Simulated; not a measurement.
Relaxing KNb2

All numbers below come from DFT PBE, scalar-relativistic, plane waves, PAW. Cutoff 420 eV, Γ-centred k mesh, Gaussian smearing, no spin polarisation in the final step.

The start puts KNb2 on the cubic Laves (C15) structure type (Fd-3m, No. 227), with K in place of Mg, Nb in place of Cu, at a guessed volume.

```
CELL_PARAMETERS angstrom
0.00000 4.10089 4.10089
4.10089 0.00000 4.10089
4.10089 4.10089 0.00000
ATOMIC_POSITIONS crystal
K 0.00000 0.00000 0.00000
K 0.25000 0.25000 0.25000
Nb 0.62500 0.62500 0.62500
Nb 0.12500 0.62500 0.62500
Nb 0.62500 0.62500 0.12500
Nb 0.62500 0.12500 0.62500
```

Cell and atoms relax at zero pressure; the relaxation can't lower the symmetry of the start. After a coarse first stage the cell is made exact in the group found at 0.06 Å.

The zero of energy is the elements' standard structures at the same level; no fitted shifts are applied.

(1) Describe the relaxed structure.

(2) What are its volume, energy, density and gap?

Results:

(1) It keeps Fd-3m (No. 227). The result has the cubic Laves (C15) structure. Conventional cell: a = 8.378 Å. K is coordinated by 12 Nb at 3.47 Å and 4 K at 3.63 Å; Nb has 6 Nb at 2.96 Å and 6 K at 3.47 Å.

```cif
data_structure
_symmetry_space_group_name_H-M 'Fd-3m:1'
_symmetry_Int_Tables_number 227
_cell_length_a 8.3776
_cell_length_b 8.3776
_cell_length_c 8.3776
_cell_angle_alpha 90.000
_cell_angle_beta 90.000
_cell_angle_gamma 90.000
_cell_volume 587.97
loop_
_atom_site_label
_atom_site_type_symbol
_atom_site_symmetry_multiplicity
_atom_site_Wyckoff_symbol
_atom_site_fract_x
_atom_site_fract_y
_atom_site_fract_z
_atom_site_occupancy
K1 K 8 b 0.00000 0.00000 0.50000 1
Nb1 Nb 16 c 0.12500 0.12500 0.12500 1
```

(2) The volume per atom is 24.50 Å³, the density is 5.08 g/cm³ and the energy over the elements is 1.35 eV/atom. The gap on the 8×8×8 mesh is 0 eV (a metal).

The final run used a 8×8×8 mesh on its 6-atom cell and 0.10 eV smearing. The k mesh leaves about 4 meV/atom of noise in metals. A later test with randomly moved atoms lowered the energy by 91 meV/atom on a coarse mesh, so it isn't stable against such moves and is likely a saddle point held by symmetry. The steps took of the order of 60 core-seconds in all.

Cost: 6 runs of about 16 core-minutes in all, on Arm Neoverse V2 (shared hosts).